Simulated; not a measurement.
TiWO5: short dynamics, then relaxation

A packing of 21 atoms, thrown in at random and pushed apart as soft spheres with like charges further apart (15 O, 3 Ti, 3 W) went through Langevin stages in a fixed cell of 13.80 Å³/atom, at one k point, without spin and with a Fermi–Dirac width of kT (0.05 eV at least). The calculation used DFT PBE, scalar-relativistic, plane waves, PAW.

| thermostat (K) | duration (fs) | friction (1/fs) | cutoff (eV) | mean T (K) | mean P (GPa) | mean square displacement (Å²) |
| --- | --- | --- | --- | --- | --- | --- |
| 3800 | 48 | 0.030 | 320 | 5582 | 12.7 | 0.56 |
| 3800 | 500 | 0.030 | 420 | 3945 | 9.6 | 1.68 |
| 2740 | 476 | 0.030 | 420 | 2849 | 8.3 | 1.79 |
| 1520 | 500 | 0.030 | 420 | 1474 | 5.2 | 0.72 |
| 300 | 500 | 0.030 | 420 | 333 | 6.0 | 0.16 |

Means run over the second half of a stage; pressure includes the kinetic part; displacements count from the stage's start, the atoms' common shift taken off. In so short a run the atoms moved about a bond length or less in the hot stages, so this is an annealed packing, not a quenched equilibrium liquid.

Cell and atoms were then relaxed on coarser meshes and computed once more: Settings: cutoff 420 eV, Γ-centred mesh 3×4×3 on the computed 21-atom cell, Gaussian smearing of 0.02 eV; no spin polarisation.

What structure is left?

One draw of many: 16.12 Å³/atom with a gap on the mesh of 2.36 eV, 2.45 eV/atom below the elements' standard states (static lattices, no corrections for gases) (a random packing after short dynamics, relaxed).

Counting as bonded all pairs within 1.2 times the summed covalent radii, but none from a metal cation to another cation:

```csv
atom → neighbour,mean count,mean length (Å),spread (Å)
O → Ti,1.13,1.97,0.14
O → W,0.93,1.85,0.10
Ti → O,5.67,1.97,0.14
W → O,4.67,1.85,0.10
```

Angles between all pairs of such bonds at an atom (mean ± spread): 140 ± 22° at O, 106 ± 30° at Ti, 107 ± 20° at W.

```xyz
21
Lattice="7.5886 0.6914 1.1494 0.7085 5.8600 -0.2068 1.0835 -0.2195 7.8809" Properties=species:S:1:pos:R:3 pbc="T T T"
Ti    0.6814    2.2310    1.5207
Ti    5.7905    4.4387    2.0212
Ti    2.9525    3.4849    3.8950
O     2.4556    4.7954    5.1906
O     5.1461    2.9953    0.7129
O     2.6404    2.0332    0.7977
O     4.0059    4.3732    2.7783
O     7.8177    1.3713    3.9010
O     1.4324    0.6250    7.8407
O     4.0197    0.3440    6.6196
O     6.2109    5.8055    3.4563
O     6.2599    1.4539    6.2314
O     6.3375    3.0645    3.2547
O     4.3387    2.2932    4.4189
O     1.5030    3.1329    2.8585
O     7.5808    4.2486    1.5837
O     1.9442    1.9013    5.3327
O     5.4708    6.0294    0.7472
W     6.0432    1.4842    4.3701
W     5.2948    1.3780    7.9478
W     2.2502    0.4554    6.2707
```

The final mesh leaves forces up to 0.14 eV/Å and stresses up to 0.1 GPa: the relaxation ran on a coarser mesh, so the cell's shape, its bonds and its energy belong partly to that mesh.

Spin-orbit coupling is left out, which matters for the bands of heavy elements. An odd mesh misses points on the zone edge, so a gap read on it can be too wide.

Cost: 6 runs of about 54 core-minutes in all (earlier runs that led there not counted), on Arm Neoverse V1 (shared hosts).